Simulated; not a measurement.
# Mg started at a second open point in zincblende AlP, 65 atoms, charge 0

All numbers come from an electronic-structure code (PAW, plane waves, no spin–orbit coupling) at the single k point (¼, ¼, ¼) without its symmetry partners. The atoms were relaxed with PBEsol in a fixed cell; other functionals are single points on those atoms unless said otherwise. The valence top and gap of the host come from its small cell on a dense mesh, with the band extrema sought between the mesh points, lined up by the mean potential, PBEsol gap 1.45 eV, r²SCAN gap 1.92 eV.

Cell: a = 10.940 Å, b = 10.940 Å, c = 10.940 Å, α = 90.00°, β = 90.00°, γ = 90.00°.

Nearest atoms after relaxation, from the placed atom (for vacancies from the middle of the vacant sites): P at 2.42 Å, P at 2.43 Å, P at 2.43 Å, P at 2.43 Å, Al at 2.83 Å, Al at 2.84 Å, Al at 2.84 Å, Al at 2.88 Å.

Chemical potentials μ are those of reference phases of the elements at zero temperature by the same functional (the usual solids, diamond for C, grey Sn, and the molecules H2, N2, O2, F2, Cl2, Br2 and S8).

| functional | E(defect) − E(host) − Σ nμ + q·E_VBM (eV) | monopole (eV) | alignment (eV) | formation energy at E_F = VBM (eV) | moment (μB) | wall time, shared host |
| --- | --- | --- | --- | --- | --- | --- |
| PBEsol | 2.44 | 0.00 | 0.00 | 2.44 | 0 (no spin) | 8.8 s on NVIDIA GB300 (relaxation) |
| r²SCAN | 3.12 | 0.00 | 0.00 | 3.12 | 0 (no spin) | 5.2 s on NVIDIA GB300 |

r²SCAN one-electron levels near the gap (the ten most localised at most), from the host's valence top:

```tsv
level (eV)	spin	filling	atoms sharing it	element of the atom with most weight
-0.21	both	2.00	49.8	spread
-0.21	both	2.00	49.8	spread
2.19	both	1.99	56.1	spread
```

The runs had no spin polarisation though PBEsol leaves holes or close levels at the Fermi level; a state of higher spin may be lower.

All elements are taken at their own reference at once; growth conditions shift these energies, within the limits that competing phases set.

One k point and a cell of this size can leave errors of several tenths of an eV in such numbers.
